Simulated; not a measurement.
# Notes on LaCuS₂

```
CELL_PARAMETERS angstrom
6.52835 0.00000 0.00000
0.00000 7.26366 0.00000
-0.90974 0.00000 6.84274
ATOMIC_POSITIONS crystal
S 0.58664 0.27418 0.00057
S 0.41336 0.77418 0.49943
S 0.41336 0.72582 0.99943
S 0.58664 0.22582 0.50057
La 0.30828 0.04995 0.19935
La 0.69172 0.54995 0.30065
La 0.69172 0.95005 0.80065
La 0.30828 0.45005 0.69935
S 0.09587 0.38951 0.27735
S 0.90413 0.88951 0.22265
S 0.90413 0.61049 0.72265
S 0.09587 0.11049 0.77735
Cu 0.07200 0.66210 0.05220
Cu 0.92800 0.16210 0.44780
Cu 0.92800 0.33790 0.94780
Cu 0.07200 0.83790 0.55220
```

The numbers come from plane-wave PAW DFT: PBE, no spin polarisation, 420 eV, 4×4×4 Γ-centred k points, fermi-dirac occupations (width 0.0412 eV). Nothing was relaxed.

(1) Where is the largest force?

(2) Is the cell too large or too small?

(3) Metal or insulator? Give the gap.

(4) Which orbitals make up the band edges?

Origin: a known structure type with other elements, at an estimated volume, so it need not be a known compound. Caveats: f levels without a U or exact exchange are poorly placed.

Results:

(1) The largest is on S1 (and as large on other atoms): 0.25 eV/Å, components (0.24, 0.02, -0.04). It makes 6° with the line to a nearest neighbour, Cu15 at 2.35 Å, pointing towards it.

(2) The pressure is 1.7 GPa (compression positive), so with the atoms held at these fractions the cell would first expand.

(3) The gap is 1.25 eV, direct at the points sampled. A semilocal functional usually gives too small a gap.

(4) Within 0.7 eV of the edges, the states project mainly on S p (46 %) and Cu d (43 %) below the gap and on La d (46 %) and La f (16 %) above it.

The run behind this (16 atoms in its input) took 3.4 min (wall time) on one thread (processor not recorded). The program was a development build.
